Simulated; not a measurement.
# ThP (rocksalt): a single-point run

Aim: a sound single-point run of ThP (rocksalt). The structure is shown as the input types it.

Program: an electronic-structure code. Level of theory: DFT PBE, scalar-relativistic, plane waves, PAW. These are calculated values, not measurements.

## (1) The system as given

It takes space group Fm-3m (No. 225, cubic). Conventional cell: a = 5.827 Å, b = 5.827 Å, c = 5.827 Å, α = 90.00°, β = 90.00°, γ = 90.00°. Th (site symmetry m-3m) is surrounded by 6 P at 2.91 Å. P (site symmetry m-3m) has 6 Th at 2.91 Å as nearest neighbours.

Coordinates:

```cif
data_structure
_symmetry_space_group_name_H-M 'P 1'
_symmetry_Int_Tables_number 1
_cell_length_a 4.1203
_cell_length_b 4.1203
_cell_length_c 4.1203
_cell_angle_alpha 60.000
_cell_angle_beta 60.000
_cell_angle_gamma 60.000
_cell_volume 49.46
loop_
_atom_site_label
_atom_site_type_symbol
_atom_site_fract_x
_atom_site_fract_y
_atom_site_fract_z
_atom_site_occupancy
Th1 Th 0.50000 0.50000 0.50000 1
P1 P 0.00000 0.00000 0.00000 1
```

## (2) The calculation

The input, input.yaml:

```yaml
crystal:
  lattice:
    - [0.0, 2.9135002735, 2.9135002735]
    - [2.9135002735, 0.0, 2.9135002735]
    - [2.9135002735, 2.9135002735, 0.0]
  atoms:
    - { symbol: Th, position: [0.5, 0.5, 0.5] }
    - { symbol: P, position: [0.0, 0.0, 0.0] }
basis:
  ecutwfc: 420
  ecutrho_ratio: 4
kpoints:
  mp_grid: { grid: [8, 8, 8] }
hamiltonian:
  xc: pbe
scf:
  occupations: { method: gaussian, width: 0.05 }
  max_iter: 80
output:
  forces: true
  stress: true
magnetization:
  spin_polarized: true
  initial_magnetization: 40
```

Started as:

```console
$ dft run input.yaml --threads 4 --pin off --max-ram 6144MiB --backend cpu --events-out ev --progress --plain --runs-dir out
```

The log of the run (excerpt; [...] marks lines left out):

```text
Warning: where an SCF of this run starts from atoms to list the orders of its open shells, Th (site 0, from 0) starts with 0.37 μB on its 5f shell and 1.63 μB on its 6d shell, in the place of the 20.00 μB that the deck gives it: its open shells can hold no more by Hund's first rule. To [...]
Warning: RAYON_NUM_THREADS=4 ignored (pool sized by the plan → 4); use --threads N
[...]
Pseudopotentials: kind: paw
Pseudopotential: Th, paw, valence charge 12, recommended cutoff 420 eV (normal), Th.paw
Pseudopotential: P, paw, valence charge 5, recommended cutoff 420 eV (normal), P.paw
Functional definition: PBE
[...]
Crystal: 2 atoms, lattice volume = 49.462 Å³
Basis set: ecut = 420 eV, 941 PW (Γ), exchange–correlation on 60×60×60 points (8 copies of the dense FFT grid, shifted against one another)
Bands: 35, of which v1, the nominal top of the filled ones, is band 9 counted from 1 (8 counted from 0)
Symmetry: 48 space group operations
Space group: Fm-3m (ITA 225), of the structure as read, at distance tolerance 3.7e-5 Å
Magnetic group: BNS 225.116 (UNI 1618), of the structure as read, at distance tolerance 3.7e-5 Å
k-points: 29 of 512
[...]
Starting moments: Σ|m| = 40 μB on 2 of 2 sites
[...]
SCF iter   1: F=—  HF=-13991.206052 eV  |F-HF|=—  |Δ(HF+E_count)|=         —  Δρ=5.89e-2 (↑5.89e-2 ↓5.52e-2)  dr2=1.11e-1  dr2_m=1.44e0  M=0.687 μB ∫|m|=0.717 μB  β_m=0.30  ethr=6.47e-4  ⟨swp⟩=2.8  Hψ=14297  notcnv=0
[...]
spin=Collinear: Kerker preconditioning applied to the charge; magnetization (m = ρ↑ − ρ↓) channel mixes plain (no charge-response kernel on spin).
[...]
SCF iter  12: F=-13992.485886 eV  HF=-13992.485886 eV  |F-HF|=1.09e-11  |Δ(HF+E_count)|=  1.29e-10  Δρ=6.80e-8 (↑6.80e-8 ↓4.21e-8)  dr2=6.94e-12  dr2_m=6.25e-13  M=0.000 μB ∫|m|=0.000 μB  ethr=1.00e-12  ⟨swp⟩=1.0  Hψ=4332  notcnv=0
[...]
WARN: the starting moments were not kept: the SCF closed with an absolute magnetisation of 2.8e-6 μB, where they sum to 40 μB in size (2 sites). That is at most 0.1 of that sum. Measured as dr2_m measures the in/out step, that magnetisation stands 4.8e-13 eV from none, at or under the [...]
SCF converged after 12 iterations
Magnetization: 0.0000 μB (8.5000 up, 8.5000 down)
Absolute magnetization: 0.0000 μB (∫|ρ↑−ρ↓|, with the PAW one-centre terms)
Spin contamination: 0.0000 ħ² per cell (⟨S²⟩ above its minimum at these occupations)
Per-site moments (μB) at R_I (Å): [(7.502719780473183e-7, 1.20181886281875), (-3.1017266936106026e-7, 1.20181886281875)]
Free energy (F): -13992.485886 eV
[...]
E sigma→0 (E₀):  -13992.485008 eV
Entropy (-TS):   -0.001756 eV (-0.878 meV/atom)
Fermi energy:    13.157733 eV
[...]
--- Forces (eV/Å), atoms counted from 1 ---
  atom   1  Th     0.00000000    -0.00000000    -0.00000000
  atom   2  P     -0.00000000     0.00000000     0.00000000
[...]
--- Stress (GPa, compression-positive) ---
        1.842476       0.000000       0.000000
        0.000000       1.842476       0.000000
       -0.000000       0.000000       1.842476
  P = ⅓ Tr σ = 1.8425 GPa (18.425 kbar)
```

Wall time 2 s (4 threads of Arm Neoverse V1, shared host); peak memory 0.38 GiB.

## (3) Checking the result

The run converged and reported no error, with warnings (given moment on shells, seeded moment not kept). Its log warns: «where an SCF of this run starts from atoms to list the orders of its open shells, Th (site 0, from 0) starts with 0.37 μB on its 5f shell and 1.63 μB on its 6d shell ...»

Look at the input: magnetization.spin_polarized is true; magnetization.initial_magnetization is 40. What could go wrong: unrealistic starting moment. The run ends with a total moment of 0.00 μB. It still converged here, which does not make the setting sound.

To check: delete magnetization.spin_polarized and magnetization.initial_magnetization (the default then holds).

## (4) Second run, to compare

Other changes include scf.max_iter, output requests.

input.yaml, as its differences from that of step 2:

```diff
@@ -17,3 +17,2 @@
   occupations: { method: gaussian, width: 0.05 }
-  max_iter: 80
 output:
@@ -21,4 +20,2 @@
   stress: true
-magnetization:
-  spin_polarized: true
-  initial_magnetization: 40
+  eigenvalues: true
```

Started as:

```console
$ dft run input.yaml --threads 4 --pin off --max-ram 6144MiB --backend cpu --events-out ev --progress --plain --runs-dir out
```

The main lines of its log:

```text
[...]
Basis set: ecut = 420 eV, 941 PW (Γ), exchange–correlation on 60×60×60 points (8 copies of the dense FFT grid, shifted against one another)
[...]
k-points: 29 of 512
[...]
SCF iter   1: F=—  HF=-13992.486344 eV  |F-HF|=—  |Δ(HF+E_count)|=         —  Δρ=1.57e-3  dr2=6.58e-4  ethr=1.77e-3  ⟨swp⟩=5.8  Hψ=2030  notcnv=0
preconditioner: auto → none  [insulator: Δε(μ)=0.090 eV  Ē_g=11.238 eV  σ=0.050 eV  W_gap=0.78  n_scr=14 (ndim 8)  ℏωp=20.4 eV  f_vac=0.000  D(μ)=1.39/eV (n_scr^D=14)  ε∞_Penn≈4.3]
SCF iter   2: F=—  HF=-13992.485783 eV  |F-HF|=—  |Δ(HF+E_count)|=   5.61e-4  Δρ=7.26e-4  dr2=1.22e-4  ethr=3.87e-6  ⟨swp⟩=2.1  Hψ=925  notcnv=0  defer=4
[...]
SCF iter   5: F=-13992.485886 eV  HF=-13992.485886 eV  |F-HF|=3.38e-8  |Δ(HF+E_count)|=   3.74e-7  Δρ=1.43e-5  dr2=2.68e-8  ethr=7.56e-9  ⟨swp⟩=2.0  Hψ=497  notcnv=0  defer=4
SCF iter   6: F=-13992.485886 eV  HF=-13992.485886 eV  |F-HF|=8.73e-11  |Δ(HF+E_count)|=   3.89e-8  Δρ=3.23e-6  dr2=1.75e-9  ethr=1.58e-10  ⟨swp⟩=5.4  Hψ=1995  notcnv=0
[...]
SCF converged after 6 iterations
Free energy (F): -13992.485886 eV
[...]
E sigma→0 (E₀):  -13992.485008 eV
[...]
Fermi energy:    13.157734 eV
[...]
  P = ⅓ Tr σ = 1.8425 GPa (18.425 kbar)
[...]
```

Run time: 0.53 s. Hardware: 4 threads of Arm Neoverse V1, shared host; peak memory 0.33 GiB.

```tsv
run	ending	energy change	pressure (GPa)	gap (eV)	force (eV/Å)	cycles	time
first try	converged	0.0 meV/atom	1.8	0.00	0.00	12	2 s
second try	converged	0	1.8	0.00	0.00	6	0.53 s
```

## (5) Results

| quantity | value |
| --- | --- |
| first try | converged, 12 SCF cycles |
| setting under test | spin_polarized true, initial_magnetization 40 |
| second try | converged, 6 SCF cycles |
| energy (zero set by the potentials) | -13992.4859 eV |
| pressure | 1.84 GPa |
| gap on the mesh | none (metal on this mesh) |
| largest force | 0.000 eV/Å |

In words: Both runs end at the same energy: the doubtful setting did not spoil the result here, but it cost 12 cycles against 6.
